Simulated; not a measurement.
Calculated coordination and ¹⁷O quadrupole coupling for WO2 under strain

Cell: a refined structure from the COD, relaxed with PBE at fixed cell and then changed (z compressed by 3 %, ions relaxed).

```xyz
12
Lattice="5.5769 0.0000 0.0000 0.0000 4.8986 0.0000 -2.8900 0.0000 4.7255" Properties=species:S:1:pos:R:3 pbc="T T T"
W     1.2395    4.8602    0.0760
W     2.8924    2.4109    2.2867
W     1.4474    0.0384    4.6495
W    -0.2055    2.4877    2.4388
O    -0.0483    1.0042    1.1911
O     4.1802    3.4535    1.1717
O     2.7352    3.8944    3.5344
O    -1.4934    1.4451    3.5538
O     1.3176    3.3453    1.3433
O     2.8142    0.8960    1.0194
O     1.3692    1.5533    3.3822
O    -0.1274    4.0026    3.7061
```

Atoms are numbered from 1 in the order listed; like atoms form one site, named after its first atom.

Computed with an electronic-structure code: DFT, PBE, plane waves and PAW, scalar-relativistic, collinear spin, 420 eV cutoff, Γ-centred 8×8×8 k-points, Fermi–Dirac smearing 0.05 eV. Start moments as typed (μB): 2 on each W, none on the rest.

Q(¹⁷O) = -25.58 mb.

Problem. Order the O environments from the weakest to the strongest quadrupole coupling.
A. O9: 3 W at 1.98–2.06 Å; also 1 W at 3.33 Å
B. O5: 3 W at 1.94–2.00 Å; also 1 W at 3.18 Å

Solution. A (1.57 MHz, η = 0.51), B (1.82 MHz, η = 0.66).

At O9 V_zz stands upright on the plane through its three neighbours (within 1°).

The run finds no gap above 0.1 eV (a metal, or nearly one), so the gradients can move by 10 % or more with the k-mesh. Without spin–orbit coupling the gradients at and beside W can be off by some per cent, at some sites by more. At this changed cell the PBE pressure is 14 GPa. The start moments die out, and the run ends without spin.

The run behind this (12 atoms in its input) took 3.6 min (wall time) on 4 threads of Arm Neoverse V2, with a peak memory of 2.5 GiB. The command was `dft run input.yaml --threads 4 --pin off --max-ram 8192MiB --backend cpu --events-out ev --progress --plain --runs-dir out`. The host was shared, so the time is rough. The program was a development build.
